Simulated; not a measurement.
CrOS, CrOSe, CrOTe: one prototype (Janus 2H monolayer), with S, Se, Te on the same site. Each was relaxed with r2SCAN, and the gaps are read on those cells (d direct, i indirect). Computed values alone, no measurements; non-magnetic cells, some hypothetical.

```
compound  a (Å)        gap, PBE (eV)     gap, r2SCAN (eV)
    CrOS  2.819       0.18 i (Γ → K)       0.19 i (Γ → K)
   CrOTe  3.068  none (overlap 1.07)  none (overlap 1.11)
```

Q: Fill in the row for CrOSe.

A:
```json
{"compound": "CrOSe", "a (Å)": "2.918", "gap, PBE (eV)": "none (overlap 0.30)", "gap, r2SCAN (eV)": "none (overlap 0.31)"}
```
Cr has 3 O at 1.95 Å and 3 Se at 2.40 Å; O has 3 Cr at 1.95 Å; Se has 3 Cr at 2.40 Å.

No spin-orbit coupling is included; it can move band edges with weight on the heavy atoms by tenths of an eV.

Where bands overlap the cell is a metal at that level, and these k meshes limit energies, forces and stress.

For some runs the program warns that the potential is rough where the density is thin, which bears on empty states near the vacuum.

Time and hardware: 12 timed runs behind this (inputs of 3 atoms) took 1.2 to 81 s of wall time each (median 9 s), on 4 threads of various AMD EPYC and Arm Neoverse processors. The hosts were shared, so the times are rough. The program was a development build.
